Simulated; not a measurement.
**Charge transition levels of Al started on a C site in diamond**

Supercell of 64 atoms (a = 7.108 Å, b = 7.108 Å, c = 7.108 Å, α = 90.00°, β = 90.00°, γ = 90.00°), the single k point (¼, ¼, ¼) without its symmetry partners, the program with PAW and plane waves, without spin–orbit coupling. Each charge state was relaxed with PBEsol; where several starts ran, each row takes the lowest. The valence top and gap of the host come from its small cell on a dense mesh, with the band extrema sought between the mesh points, lined up by the mean potential. Energies hold the monopole and alignment terms (assumed dielectric constant 5.7) and put the Fermi level at the host's valence top.

PBEsol (host gap 4.03 eV):

```
charge  energy less that of q = +1 (eV)  moment (μB)  nearest atoms to the placed atom or the middle of the vacant sites (Å)
    +1                            0.000          2.0                                          C 1.76, C 1.81, C 1.81, C 1.81
     0                            0.023          1.0                                          C 1.77, C 1.77, C 1.77, C 1.82
    −1                            0.962  0 (no spin)                                          C 1.76, C 1.77, C 1.77, C 1.77
```

(1) Where do the PBEsol transition levels lie? A level (q/q′) is [E(q′) − E(q)]/(q − q′).

A level within a few tenths of an eV of an edge may be shallow, or near the edge only because that functional's gap is too small. A cell of this size at one k point can't place a shallow carrier.

Results:

(1) Among the charges computed, from the valence top: (+1/0) at 0.02 eV; (0/−1) at 0.94 eV.

Aluminium on the carbon site acts as a deep acceptor: the (0/−1) level at 0.94 eV lies in the lower part of the gap, too far above the valence top for appreciable hole conduction at room temperature. With one valence electron fewer than carbon, Al leaves a hole in the bonding states around it, as boron does, yet boron is a much shallower acceptor. The difference probably stems from size and orbital mismatch. The Al–C distances of 1.76–1.82 Å are short for such bonds but long for the diamond lattice, so the dopant is squeezed while its neighbours are pushed outwards. Weaker overlap with the larger, more electropositive atom then raises carbon-centred p-like states out of the valence band. The mean listed distance shrinks slightly as electrons are added, which suggests that the holes occupy states with Al–C bonding character. The (+1/0) level is too close to the valence top to establish a donor state. Whether Al would favour this site over a complex with a vacancy, which would relieve the strain, remains open.

Timing: 5 of the runs behind this took 0.7 to 89 s of wall time each (median 5.5 s), on 7 to 8 threads of Arm Neoverse V2, plus one NVIDIA GB300 GPU for 2 of the runs. For example: PBEsol single point (2 runs), 0.7 to 2 s each on 7 to 8 threads, plus one NVIDIA GB300 GPU for one of the runs; PBEsol relaxation (2 runs, 64 atoms), 5.5 to 27 s each on 7 to 8 threads, plus one NVIDIA GB300 GPU for one of the runs. This isn't a like-for-like benchmark. The machines were shared, and the program was a development build.
